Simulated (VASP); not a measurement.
A run of VASP 6.6.1 is set up as follows.

File INCAR:

```
SYSTEM = MoS2
ALGO = Normal ; DIPOL = 0.5 0.5 0.381
EDIFF = 1E-6 ; ENCUT = 520
GGA = PS ; IDIPOL = 3
ISIF = 2 ; ISMEAR = 0
IVDW = 12 ; LASPH = .TRUE.
LCHARG = .FALSE. ; LDIPOL = .TRUE.
LREAL = .FALSE. ; LWAVE = .FALSE.
NBANDS = 20 ; NELM = 100
PREC = Accurate ; SIGMA = 0.04
```

File KPOINTS:

```
k-points
0
G
  12 12 1
  0 0 0
```

File POSCAR:

```
MoS2
1.0
    3.1756097327      0.0000000000      0.0000000000
   -1.5878048663      2.7501587011      0.0000000000
    0.0000000000      0.0000000000     24.5200000000
S Mo
2 1
Direct
    0.6666666667      0.3333333333      0.3179512818
    0.6666666667      0.3333333333      0.4436300643
    0.3333333333      0.6666666667      0.3809287175
```

Potentials or basis: VASP PAW PBE potentials, release 64 (S, Mo_sv).

Command:

```sh
$ cat potpaw_PBE.64/S/POTCAR potpaw_PBE.64/Mo_sv/POTCAR > POTCAR
$ mpirun -np 1 vasp_std > vasp.out
```

**Question.** Estimate the dispersion energy per atom.

**Answer.** -0.241 eV.

**Question.** What does it give for the band gap on the k mesh?

**Answer.** 1.57 eV, indirect (least direct gap 1.67 eV).

**Question.** Estimate the largest force.

**Answer.** 0.113 eV/Å.

Forces in eV/Å, atoms in the order of the input:
```
S    0.000  0.000 -0.007
S    0.000  0.000  0.113
Mo   0.000  0.000 -0.106
```

Caveat: the PAW data sets were made with another functional, which shifts forces and pressure a little.

Run time: the PBEsol+D3(BJ) single point behind this (3 atoms in its input) took 97 s (wall time) on one MPI rank of Intel Xeon Platinum 8488C (Sapphire Rapids). The host was shared with other jobs.
